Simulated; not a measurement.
The calculation used DFT PBE, scalar-relativistic, plane waves, PAW. Settings: cutoff 420 eV, Γ-centred meshes spaced at most about 0.3 Å⁻¹, and about 0.25 Å⁻¹ or finer for metals (2π included), Gaussian smearing. No spin polarisation.

Each guess is relaxed in cell and atoms at zero pressure, on a coarse mesh first where it starts far from rest and then on a converged one. The steps can't lower the symmetry of the start, but it can rise. Energies are static (0 K, no zero-point motion).

Two unrelaxed guesses for LaTiH3:

Guess 1.

```
CELL_PARAMETERS angstrom
3.95440 0.00000 0.00000
0.00000 3.95440 0.00000
0.00000 0.00000 3.95440
ATOMIC_POSITIONS crystal
La 0.00000 0.00000 0.00000
Ti 0.50000 0.50000 0.50000
H 0.00000 0.50000 0.50000
H 0.50000 0.00000 0.50000
H 0.50000 0.50000 0.00000
```

Guess 2.

```
CELL_PARAMETERS angstrom
3.95480 0.00000 0.00000
0.00000 3.95480 0.00000
0.00000 0.00000 4.37378
ATOMIC_POSITIONS crystal
La 0.00000 0.00000 0.00000
Ti 0.50000 0.50000 0.00000
H 0.00000 0.50000 0.50000
H 0.50000 0.00000 0.50000
H 0.00000 0.00000 0.50000
```

Question: Which guess leads to the lower structure, and by how much?

Answer: Guess 1 ends lower, by 1.03 eV/atom. Guess 1: Pm-3m at 12.4 Å³/atom → Pm-3m (cubic perovskite type) at 11.9 Å³/atom; Guess 2: P4/mmm at 13.7 Å³/atom → P4/mmm at 14.4 Å³/atom. Counting H atoms around La and Ti (those within 1.25 times the shortest such distance or 1.15 times the sum of covalent radii; a plus sign parts nearer from farther groups; the shortest distance is added where it is long for a bond), the end of guess 1 has La 12, Ti 6 and the end of guess 2 has La 2, Ti 8+8 from 2.9 Å. End of guess 1. Conventional cell: a = 3.899 Å. La is surrounded by 12 H at 2.76 Å and 8 Ti at 3.38 Å; Ti has 6 H at 1.95 Å and 8 La at 3.38 Å; around H lie 2 Ti at 1.95 Å, 4 La at 2.76 Å and 8 H at 2.76 Å. End of guess 2. Conventional cell: a = 4.322 Å, c = 3.848 Å. La has 2 H at 1.92 Å, 8 H at 2.89 Å and 4 Ti at 3.06 Å; Ti is surrounded by 8 H at 2.89 Å and 4 La at 3.06 Å; H on a site of symmetry mmm is surrounded by 2 H at 2.16 Å, 4 La at 2.89 Å and 4 Ti at 2.89 Å; 1 more site not described.

Ends held by symmetry can be saddle points. With hydrogen, zero-point motion can shift such differences by 10 meV/atom or more.
